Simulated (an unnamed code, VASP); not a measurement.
**ZrS2: VASP beside the unnamed code**

```
Zr S
1.0
     1.78830    1.03931    6.17279
    -1.77646    1.01881    6.17279
    -0.01183   -2.05812    6.17279
Zr S
1 2
Direct
  0.99878 0.00101 0.99985
  0.41863 0.41714 0.41791
  0.24925 0.24853 0.24891
```

Change from the starting cell: shear_xy strain +1.1%.

Alike in both runs: task single point; functional r2SCAN; k mesh 8 × 8 × 8; no spin polarisation.

|  | VASP | unnamed code |
| --- | --- | --- |
| version | VASP 6.6.1 | unnamed code |
| potentials or method | VASP PAW PBE potentials, release 64 (Zr_sv, S) | plane waves, PAW |
| plane-wave cutoff (eV) | 520 | 500 |
| occupations | gaussian, width 0.01 eV | fixed |
| valence electrons in the cell | 24 | 24 |

VASP gave:

| Item | Value |
| --- | --- |
| gap on the k mesh at the Fermi level (eV) | 0.44 |
| pressure (GPa) | 0.8 |
| largest component of the traceless stress (GPa) | 0.53 |
| rms of the force components (eV/Å) | 0.024 |

**Question.** Which values does the unnamed code return?

**Answer.** gap on the k mesh at the Fermi level (eV): 0.43; pressure (GPa): 0.9; largest component of the traceless stress (GPa): 0.53; rms of the force components (eV/Å): 0.021.

Atom by atom the forces differ by 0.003 eV/Å (rms over components).

Caveats: the PAW data sets were made with another functional, which shifts forces and pressure a little (VASP). A k mesh can miss the band edges.
